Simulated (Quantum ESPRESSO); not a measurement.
A Quantum ESPRESSO 7.5 run (PBE+D3(BJ)) on a crystal of composition TePd lists these optical modes at the zone centre:

| symmetry | cm⁻¹ | components | active in |
| --- | --- | --- | --- |
| E' | 94 | 2 | IR and Raman |
| A''2 | 110 | 1 | IR |

Problem. How many atoms does the primitive cell hold, does the crystal have a centre of inversion, and what is its point group?

Solution. 3 optical and 3 acoustic modes make 2 atoms. No label carries g or u, so there is no centre of inversion. The point group is -6m2 (space group P-6m2, No. 187).

The cell:

```cif
data_structure
_symmetry_space_group_name_H-M 'P 1'
_symmetry_Int_Tables_number 1
_cell_length_a 3.9499
_cell_length_b 3.9499
_cell_length_c 3.2728
_cell_angle_alpha 90.000
_cell_angle_beta 90.000
_cell_angle_gamma 120.000
_cell_volume 44.22
loop_
_atom_site_label
_atom_site_type_symbol
_atom_site_fract_x
_atom_site_fract_y
_atom_site_fract_z
_atom_site_occupancy
Pd1 Pd 0.00000 0.00000 0.00000 1
Te1 Te 0.66667 0.33333 0.50000 1
```

Caveat: the k mesh is coarse; the mesh is thin for the phonons of a metal.

Time and hardware: the Quantum ESPRESSO run behind this needed 6.5 min (wall time) on one thread of Arm Neoverse V2. The host was shared with other jobs, which can slow a run.
